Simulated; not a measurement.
Consider the redistribution: `C[CH2][Zn][CH2]C` + `[OH][Ga]([F])[F]` → `C[CH2][Zn][F]` + `C[CH2][Ga]([OH])[F]`.

Program: an electronic-structure code. Geometries: PBE0-D4/def2-TZVP. ΔE: electronic, gas phase. CCSD(T)/CBS is the MP2 limit (def2-TZVPP, def2-QZVPP) plus CCSD(T) − MP2 in def2-TZVPP, frozen cores. Functionals use def2-TZVPP. B3LYP here is the variant with VWN-RPA as its local correlation; programs differ in this. For Ga outer-core shells are correlated without core-valence functions, which leaves a few kJ/mol of doubt a bond. Scalar relativity is left out up to krypton. One conformer a species, not always the lowest.

**Question.** Is it downhill or uphill in electronic energy at CCSD(T)/CBS, and by how much? (Estimate.)

**Answer.** The program gave: Downhill: ΔE = -0.55 eV.

**Question.** What do these levels give: BLYP-D4, CAM-B3LYP-D4, revPBE, PBE0, B3LYP, RPA@PBE/def2-TZVPP, HF/def2-SVP, HF/def2-TZVPP, MP2/def2-TZVPP, SCS-MP2/def2-TZVPP, CCSD/def2-TZVPP, MP2/CBS(def2)? (An estimate is asked.)

**Answer.** The calculation gave: BLYP-D4 -0.51, CAM-B3LYP-D4 -0.49, revPBE -0.45, PBE0 -0.45, B3LYP -0.48, RPA@PBE/def2-TZVPP -0.37, HF/def2-SVP -0.31, HF/def2-TZVPP -0.42, MP2/def2-TZVPP -0.34, SCS-MP2/def2-TZVPP -0.35, CCSD/def2-TZVPP -0.39, MP2/CBS(def2) -0.51 eV.

Largest T1 diagnostic among the species: 0.015.

At CCSD(T), def2-SVP lies +0.37 eV from the extrapolated value and def2-TZVPP +0.17 eV. In def2-TZVPP, CCSD(T) changes the Hartree–Fock value by +0.05 eV (the triples alone add +0.02 eV) and MP2 by +0.08 eV.

Wall times of runs on species here (5 to 15 atoms): BLYP-D4/def2-TZVPP single point (4 runs), 0.9 to 3.4 s each on 2 to 4 threads, plus one NVIDIA H100 GPU for one of the runs; CCSD(T)/def2-TZVPP single point (2 runs), 27 s to 5.4 min each on 4 threads. They ran on AMD EPYC 7R13 or Arm Neoverse V1. The hosts and some GPUs were shared, so the times are rough. The program was a development build.
